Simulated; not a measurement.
Input

```yaml
crystal:
  lattice:
    - [3.2241532405, 0.0, 0.0]
    - [-1.6120766202, 2.7921986119, 0.0]
    - [0.0, 0.0, 5.2056800669]
  atoms:
    - { symbol: Tb, position: [0.3333333333, 0.6666666667, 0.25], spin: 5.906 }
    - { symbol: Tb, position: [0.6666666667, 0.3333333333, 0.75], spin: 5.906 }
hamiltonian:
  xc: lda
  pseudopotentials:
    kind: paw
    paw:
      Tb: "pseudopotentials/Tb.paw"
basis:
  ecutwfc: 420
  fft_grid_basis: typed
kpoints:
  mp_grid: { grid: [14, 14, 8], shift: [0, 0, 0] }
magnetization:
  spin_polarized: true
scf:
  occupations: { method: fermi_dirac, width: 0.05 }
output:
  stress: true
```

and its output:

```
Warning: the record states the generating functional pbe (its physics header spells it `PBE`), which answers neither for hamiltonian.xc's functional nor for the lda family's — results may be inconsistent (PPs are generated against a specific XC)
Warning: where this run starts from atoms, the 4f shell of Tb (site 0, from 0) starts with a moment of 5.55 μB, by Hund's first rule and in the place of the 5.91 μB that the deck gives it, the electrons of either spin spread evenly over its orbitals. The first iterations hold it so, then one of them chooses the order of the orbitals in the run's own bands; that SCF has its whole band count from the start. From atoms the spins of two such shells start parallel, and a state with them opposed can lie lower; the other sense is tried behind the close alone, where the run goes by scf.lower_state_search: standard or full and nothing bars that. To start from spheres of the given moment, with no order chosen, type scf.initial_density.shell_occupations: []
Warning: where this run starts from atoms, the 4f shell of Tb (site 1, from 0) starts with a moment of 5.55 μB, by Hund's first rule and in the place of the 5.91 μB that the deck gives it, the electrons of either spin spread evenly over its orbitals. The first iterations hold it so, then one of them chooses the order of the orbitals in the run's own bands; that SCF has its whole band count from the start. From atoms the spins of two such shells start parallel, and a state with them opposed can lie lower; the other sense is tried behind the close alone, where the run goes by scf.lower_state_search: standard or full and nothing bars that. To start from spheres of the given moment, with no order chosen, type scf.initial_density.shell_occupations: []
Engine: dft, aarch64-unknown-linux-gnu
Pseudopotentials: kind: paw
Pseudopotential: Tb, paw, valence charge 19, recommended cutoff 420 eV (normal) 
Functional definition: SPW92
  exchange = slater_x
  correlation = pw_c
Crystal: 2 atoms, lattice volume = 46.864 Å³
Basis set: ecut = 420 eV, 941 PW (Γ)
Bands: 30, of which v1, the nominal top of the filled ones, is band 19 counted from 1 (18 counted from 0)
Symmetry: 24 space group operations
Space group: P63/mmc (ITA 194), of the structure as read, at distance tolerance 3.6e-5 Å
Magnetic group: BNS 194.263 (UNI 1493), of the structure as read, at distance tolerance 3.6e-5 Å
k-points: 120 of 1568
Non-local potential: Tb, projectors of the file, l = 0: 3, l = 1: 2, l = 2: 2, l = 3: 3
PAW form: soft (Blöchl's): semilocal exchange-correlation on the pseudo side does not see the compensation charge
PAW frozen core: Tb, regenerated for the run's functional, and the local potential with it (the file was generated under x = pbe(κ = 0.804, μ = 0.2195149727645171), c = pbe(β = 0.06672455060314922))
PAW one-centre angular grid: Tb, 590 points (default); XC on 64 Gauss nodes
Initial density: superposition of atomic densities (chi_scale 0.1, normalization cell)
Initial wavefunctions: pseudopotential atomic-orbital guess
Functional: x = slater, c = lda
SCF iter   1: F=—  HF=-19470.981918 eV  |F-HF|=—  |Δ(HF+E_count)|=         —  Δρ=5.22e-2 (↑1.58e-2 ↓5.22e-2)  dr2=1.72e0  dr2_m=1.55e-1  M=11.392 μB ∫|m|=11.396 μB  β_m=0.30  ethr=3.10e-3  ⟨swp⟩=5.6  Hψ=29040  notcnv=0  defer=6
spin=Collinear: Kerker preconditioning applied to the charge; magnetization (m = ρ↑ − ρ↓) channel mixes plain (no charge-response kernel on spin).
SCF iter   2: F=—  HF=-19469.200801 eV  |F-HF|=—  |Δ(HF+E_count)|=    1.78e0  Δρ=3.71e-2 (↑4.64e-3 ↓3.71e-2)  dr2=6.43e-1  dr2_m=1.37e-1  M=11.447 μB ∫|m|=11.449 μB  β_m=0.63  ethr=3.10e-3  ⟨swp⟩=2.6  Hψ=14944  notcnv=0  defer=162
SCF iter   3: F=—  HF=-19469.020781 eV  |F-HF|=—  |Δ(HF+E_count)|=   1.80e-1  Δρ=2.54e-2 (↑9.03e-3 ↓2.54e-2)  dr2=4.77e-1  dr2_m=3.03e-2  M=11.602 μB ∫|m|=11.608 μB  β_m=0.57  ethr=1.69e-3  ⟨swp⟩=3.6  Hψ=16019  notcnv=0  defer=162
SCF iter   4: F=—  HF=-19467.446096 eV  |F-HF|=—  |Δ(HF+E_count)|=    1.57e0  Δρ=4.75e-3 (↑3.68e-3 ↓4.75e-3)  dr2=9.55e-3  dr2_m=5.66e-3  M=11.710 μB ∫|m|=11.713 μB  β_m=0.79  ethr=1.25e-3  ⟨swp⟩=3.1  Hψ=16274  notcnv=0  defer=162
SCF iter   5: F=—  HF=-19467.315703 eV  |F-HF|=—  |Δ(HF+E_count)|=         —  Δρ=4.03e-3 (↑1.43e-3 ↓4.03e-3)  dr2=1.25e-3  dr2_m=2.30e-3  M=11.801 μB ∫|m|=11.803 μB  β_m=0.79  ethr=2.51e-5  ⟨swp⟩=2.8  Hψ=16377  notcnv=0  defer=59
Mixer restart at iter 5: flushing history
iteration 5: the lowest order of the open f orbitals that was found in this iteration's bands is taken; no other order was found there
SCF iter   6: F=—  HF=-19467.331969 eV  |F-HF|=—  |Δ(HF+E_count)|=         —  Δρ=2.23e-2 (↑3.01e-3 ↓2.23e-2)  dr2=1.64e-1  dr2_m=5.57e-2  M=12.057 μB ∫|m|=12.057 μB  β_m=0.79  ethr=3.30e-6  ⟨swp⟩=2.5  Hψ=12233  notcnv=0  defer=50
Mixer restart at iter 6: flushing history
SCF iter   7: F=—  HF=-19467.360370 eV  |F-HF|=—  |Δ(HF+E_count)|=         —  Δρ=8.96e-3 (↑7.55e-3 ↓8.96e-3)  dr2=8.00e-2  dr2_m=4.39e-4  M=11.980 μB ∫|m|=11.980 μB  β_m=0.79  ethr=3.30e-6  ⟨swp⟩=5.0  Hψ=25553  notcnv=0  defer=50
Mixer restart at iter 7: flushing history
SCF iter   8: F=—  HF=-19467.413214 eV  |F-HF|=—  |Δ(HF+E_count)|=   5.28e-2  Δρ=9.67e-3 (↑9.67e-3 ↓6.30e-3)  dr2=8.73e-2  dr2_m=1.32e-3  M=11.979 μB ∫|m|=11.979 μB  β_m=0.53  ethr=3.30e-6  ⟨swp⟩=5.6  Hψ=32732  notcnv=0  defer=74
SCF iter   9: F=—  HF=-19467.313762 eV  |F-HF|=—  |Δ(HF+E_count)|=   9.95e-2  Δρ=1.45e-3 (↑1.04e-3 ↓1.45e-3)  dr2=7.98e-5  dr2_m=6.32e-4  M=11.968 μB ∫|m|=11.968 μB  β_m=0.79  ethr=3.30e-6  ⟨swp⟩=4.2  Hψ=24709  notcnv=0  defer=74
SCF iter  10: F=—  HF=-19467.317078 eV  |F-HF|=—  |Δ(HF+E_count)|=   3.32e-3  Δρ=2.06e-3 (↑3.51e-4 ↓2.06e-3)  dr2=1.14e-3  dr2_m=5.86e-4  M=11.941 μB ∫|m|=11.941 μB  β_m=0.64  ethr=2.10e-7  ⟨swp⟩=2.0  Hψ=12621  notcnv=0  defer=74
SCF iter  11: F=—  HF=-19467.321017 eV  |F-HF|=—  |Δ(HF+E_count)|=   3.94e-3  Δρ=3.03e-4 (↑1.09e-4 ↓3.03e-4)  dr2=5.10e-5  dr2_m=7.81e-6  M=11.897 μB ∫|m|=11.897 μB  β_m=0.79  ethr=2.10e-7  ⟨swp⟩=3.4  Hψ=17582  notcnv=0  defer=78
SCF iter  12: F=—  HF=-19467.321110 eV  |F-HF|=—  |Δ(HF+E_count)|=   9.27e-5  Δρ=2.81e-4 (↑6.17e-5 ↓2.81e-4)  dr2=3.09e-5  dr2_m=9.06e-6  M=11.893 μB ∫|m|=11.893 μB  β_m=0.89  ethr=1.34e-7  ⟨swp⟩=2.2  Hψ=12216  notcnv=0  defer=79
SCF iter  13: F=—  HF=-19467.321210 eV  |F-HF|=—  |Δ(HF+E_count)|=   1.00e-4  Δρ=6.58e-5 (↑1.92e-5 ↓6.58e-5)  dr2=1.59e-6  dr2_m=5.38e-7  M=11.886 μB ∫|m|=11.886 μB  β_m=0.94  ethr=8.14e-8  ⟨swp⟩=2.0  Hψ=13058  notcnv=0  defer=79
SCF iter  14: F=—  HF=-19467.321217 eV  |F-HF|=—  |Δ(HF+E_count)|=   6.36e-6  Δρ=7.59e-6 (↑5.54e-6 ↓7.59e-6)  dr2=1.15e-8  dr2_m=1.48e-8  M=11.883 μB ∫|m|=11.883 μB  β_m=0.97  ethr=4.18e-9  ⟨swp⟩=3.2  Hψ=15105  notcnv=0  defer=79
SCF iter  15: F=—  HF=-19467.321217 eV  |F-HF|=—  |Δ(HF+E_count)|=   2.65e-8  Δρ=6.38e-6 (↑1.55e-6 ↓6.38e-6)  dr2=1.83e-8  dr2_m=3.94e-9  M=11.883 μB ∫|m|=11.883 μB  β_m=0.93  ethr=3.02e-11  ⟨swp⟩=3.0  Hψ=15492  notcnv=0  defer=79
SCF iter  16: F=—  HF=-19467.321217 eV  |F-HF|=—  |Δ(HF+E_count)|=   2.58e-8  Δρ=2.21e-6 (↑5.62e-7 ↓2.21e-6)  dr2=2.17e-9  dr2_m=5.13e-10  M=11.883 μB ∫|m|=11.883 μB  β_m=0.96  ethr=3.02e-11  ⟨swp⟩=2.0  Hψ=12997  notcnv=0  defer=79
SCF iter  17: F=-19467.321217 eV  HF=-19467.321217 eV  |F-HF|=6.96e-9  |Δ(HF+E_count)|=   4.41e-9  Δρ=4.34e-6 (↑6.12e-7 ↓4.34e-6)  dr2=6.39e-9  dr2_m=2.05e-9  M=11.883 μB ∫|m|=11.883 μB  ethr=5.71e-12  ⟨swp⟩=2.0  Hψ=23933  notcnv=0
SCF 1 converged in 17 iterations: F = -19467.321217 eV  dr2 = 6.39e-9
SCF converged after 17 iterations
Magnetization: 11.8832 μB (24.9416 up, 13.0584 down)
Absolute magnetization: 11.8833 μB (∫|ρ↑−ρ↓|, with the PAW one-centre terms)
Spin contamination: 0.2001 ħ² per cell (⟨S²⟩ above its minimum at these occupations)
Per-site moments (μB) at R_I (Å): [(5.9085663819094485, 1.3199891038785487), (5.9085663819094485, 1.3199891038785487)]
Free energy (F): -19467.321217 eV
Harris-Foulkes:  -19467.321217 eV  (|F-HF|=6.96e-9)
Internal energy: -19467.223464 eV  (E = F + TS)
E sigma→0 (E₀):  -19467.272340 eV
Entropy (-TS):   -0.097753 eV (-48.876 meV/atom)
Fermi energy:    17.093844 eV
--- Per-component energies (eV) ---
  E_band       = 148.076827
  E_kinetic    = 726.840322
  E_local      = -4854.750576  (includes V_loc(G=0)·N_el)
  E_nonlocal   = 1328.048358
  E_hartree    = 1966.082437
  E_xc         = -383.516878
  E_vxc        = -419.736249  (∫ρ·V_xc dr)
  E_paw        = -13006.298437  (= ΣΔE_a)
  E_vpaw       = -564.482856  (= ΣTr[D̂ρ^β])
  E_aug_tail   = -0.000009  (compensation charges beyond the density's cutoff)
  E_ewald      = -5246.483223
  E_core_change = 2.854542  (= ΣΔE_core)
  E_smearing   = -0.097753  (= −TS)
  E_closure    = 0.000000  (closes the sum)
  Σ components = -19467.321217   (vs F -19467.321217, Δ=0.00e0)
--- Stress (GPa, compression-positive) ---
        5.569651      -0.000000       0.000000
        0.000000       5.569651       0.000000
        0.000000       0.000000       6.986073
  P = ⅓ Tr σ = 6.0418 GPa (60.418 kbar)
```

With an open f shell the SCF can settle in more than one state.

The run behind this (2 atoms in its input) needed 56 s of wall time on 4 threads (processor not recorded). The program was a development build.
